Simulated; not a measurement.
Computed with DFT PBE, scalar-relativistic, plane waves, PAW. All cells share a 420 eV cutoff and Γ-centred k meshes spaced at most about 0.3 Å⁻¹ (about 0.25 or finer for metals, 2π included). No spin polarisation.

Each guess is relaxed in cell and atoms at zero pressure, on a coarse mesh first where it starts far from rest and then on a converged one. The steps can't lower the symmetry of the start, but it can rise. Energies are static (0 K, no zero-point motion).

Two unrelaxed guesses for HfGe₃:

A.

```xyz
4
Lattice="4.2930 0.0000 0.0000 -2.1465 3.7178 0.0000 0.0000 0.0000 5.6135" Properties=species:S:1:pos:R:3 pbc="T T T"
Hf    0.0000    0.0000    0.0000
Ge    0.0000    2.4785    2.8068
Ge    2.1465    1.2393    2.8068
Ge    0.0000    0.0000    2.8068
```

B.

```xyz
4
Lattice="0.0000 3.5307 3.5307 3.5307 0.0000 3.5307 3.5307 3.5307 0.0000" Properties=species:S:1:pos:R:3 pbc="T T T"
Hf    3.5307    3.5307    3.5307
Ge    0.0000    0.0000    0.0000
Ge    1.7653    1.7653    1.7653
Ge    5.2961    5.2961    5.2961
```

Question: Do they relax into the same structure? If not, which is lower?

Answer: No. B ends lower, by 0.64 eV/atom. A: P6/mmm at 22.4 Å³/atom → P6/mmm at 25.5 Å³/atom; B: Fm-3m at 22.0 Å³/atom → Fm-3m (BiF3 (D0_3) type) at 19.5 Å³/atom. Counting Ge atoms around Hf (those within 1.25 times the shortest such distance or 1.15 times the sum of covalent radii, 1.27 where that leaves under three; a plus sign parts nearer from farther groups), the end of A has Hf 2 and the end of B has Hf 8+6. End of A. Conventional cell: a = 4.767 Å, c = 5.177 Å. Around Hf lie 2 Ge at 2.59 Å; Ge on a site of symmetry -6m2 has 6 Ge at 2.75 Å; around Ge on a site of symmetry 6/mmm lie 2 Hf at 2.59 Å and 6 Ge at 2.75 Å. End of B. Conventional cell: a = 6.781 Å. Hf has 8 Ge at 2.94 Å and 6 Ge at 3.39 Å; Ge on a site of symmetry m-3m has 8 Ge at 2.94 Å and 6 Hf at 3.39 Å; Ge on a site of symmetry -43m has 4 Ge at 2.94 Å, 4 Hf at 2.94 Å and 6 Ge at 3.39 Å.

Ends held by symmetry can be saddle points. Neither end is the lowest form computed: that has Hf and Ge ordered on hcp sites, space group Pmmn (No. 59) and lies 0.34 eV/atom below the better end. Even the lowest of the cells shown lies +0.19 eV/atom against the elements. These runs have no spin–orbit coupling, which can matter for Hf. Some structure types and database cells were kept out of the candidates from the start, so a known form may be missing.
